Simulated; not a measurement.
All numbers below come from an electronic-structure code, DFT PBE, scalar-relativistic, plane waves, PAW. Settings: cutoff 420 eV, Γ-centred meshes spaced at most about 0.3 Å⁻¹, and about 0.25 Å⁻¹ or finer for metals (2π included), Gaussian smearing. No spin polarisation.

All energies are static (0 K, no zero-point motion).

Two forms of PbAuCl₃ were relaxed alike.

A.

```xyz
5
Lattice="6.0494 0.0000 0.0000 -3.0247 5.2390 0.0000 0.0000 0.0000 5.4369" Properties=species:S:1:pos:R:3 pbc="T T T"
Pb    0.0000    0.0000    2.7184
Au    0.0000    0.0000    0.0000
Cl    3.0247    0.0000    2.7184
Cl   -1.5124    2.6195    2.7184
Cl    1.5124    2.6195    2.7184
```

B.

```xyz
5
Lattice="3.4876 -4.2931 0.0000 3.4876 4.2931 0.0000 0.0000 0.0000 5.6171" Properties=species:S:1:pos:R:3 pbc="T T T"
Pb    0.0000    0.0000    0.0000
Au    3.4876    0.0000    2.8086
Cl    0.0000    0.0000    2.8086
Cl    1.7438    2.1466    0.0000
Cl    1.7438   -2.1466    0.0000
```

Question: Which form is favoured at zero pressure, and by what margin per atom?

Answer: B is lower, by 220 meV/atom. A has space group P6/mmm (No. 191), 34.5 Å³/atom and no gap on its mesh; B has space group Cmmm (No. 65), 33.6 Å³/atom and no gap. Counting Cl atoms around Au and Pb (those within 1.25 times the shortest such distance or 1.15 times the sum of covalent radii; a plus sign parts nearer from farther groups; the shortest distance is added where it is long for a bond), A has Pb 6 from 3.0 Å, Au 12 from 4.1 Å and B has Pb 6, Au 2+10 from 3.5 Å. In A, around Pb lie 2 Au at 2.72 Å and 6 Cl at 3.02 Å; around Au lie 2 Pb at 2.72 Å; Cl has 2 Pb at 3.02 Å and 4 Cl at 3.02 Å. In B, Pb is surrounded by 6 Cl at 2.77–2.81 Å and 4 Au at 4.48 Å; around Au lie 2 Cl at 3.49 Å, 8 Cl at 3.94 Å, 2 Cl at 4.29 Å and 4 Pb at 4.48 Å (long contacts); Cl on a site of symmetry mmm is surrounded by 2 Pb at 2.81 Å, 2 Au at 3.49 Å, 8 Cl at 3.94 Å and 2 Au at 4.29 Å; 1 more site not described. Both come from invented guesses. The lowest form computed isn't among them: it has the cubic perovskite type, space group Pm-3m (No. 221), 27.1 Å³/atom and lies 108 meV/atom below the best shown.

Spin–orbit coupling, which can matter for Au and Pb, is left out. Cells relaxed within their symmetry can be saddle points. Some candidate types were left out of the draw beforehand, so a known form may be missing.
